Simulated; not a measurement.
Level of theory: DFT PBE, scalar-relativistic, plane waves, PAW. All cells share a 420 eV cutoff and Γ-centred k meshes spaced at most about 0.3 Å⁻¹ (about 0.25 or finer for metals, 2π included). No spin polarisation.

All energies are static (0 K, no zero-point motion).

Two forms of TeMo2 were relaxed alike.

A. Space group P-3m1 (No. 164), trigonal, a = 3.225 Å, c = 6.438 Å. Te is surrounded by 6 Mo at 3.01 Å and 6 Te at 3.23 Å; Mo is surrounded by 3 Mo at 2.53 Å, 3 Te at 3.01 Å and 6 Mo at 3.23 Å.

B. Space group I4/mmm (No. 139), tetragonal, a = 3.261 Å, c = 9.930 Å. Te has 8 Mo at 2.86 Å, 4 Te at 3.26 Å and 2 Mo at 3.26 Å; around Mo lie 4 Mo at 2.79 Å, 4 Te at 2.86 Å, 5 Mo at 3.26–3.40 Å and 1 Te at 3.26 Å.

**Question.** Which is lower in energy, and by how much?

**Answer.** They are level within the accuracy (under 1 meV/atom apart). A has space group P-3m1 (No. 164), 19.3 Å³/atom and no gap on its mesh; B has the MoSi2 (C11b) type, space group I4/mmm (No. 139), 17.6 Å³/atom and no gap. Counting Te atoms around Mo (those within 1.25 times the shortest such distance or 1.15 times the sum of covalent radii; a plus sign parts nearer from farther groups), A has Mo 3 and B has Mo 4+1. Even the lower one lies +0.41 eV/atom against the reference forms of the elements (uncorrected), so neither is stable at this level. Both come from invented guesses. The lowest form computed isn't among them: it has space group Pmn2_1 (No. 31), 19.8 Å³/atom and lies 140 meV/atom below the best shown.

The k mesh leaves some 4 meV/atom of noise in the energy of each metallic cell. Spin–orbit coupling, which can matter for Te, is left out. Cells relaxed within their symmetry can be saddle points. Some structure types and database cells were kept out of the candidates from the start, so a known form may be missing.
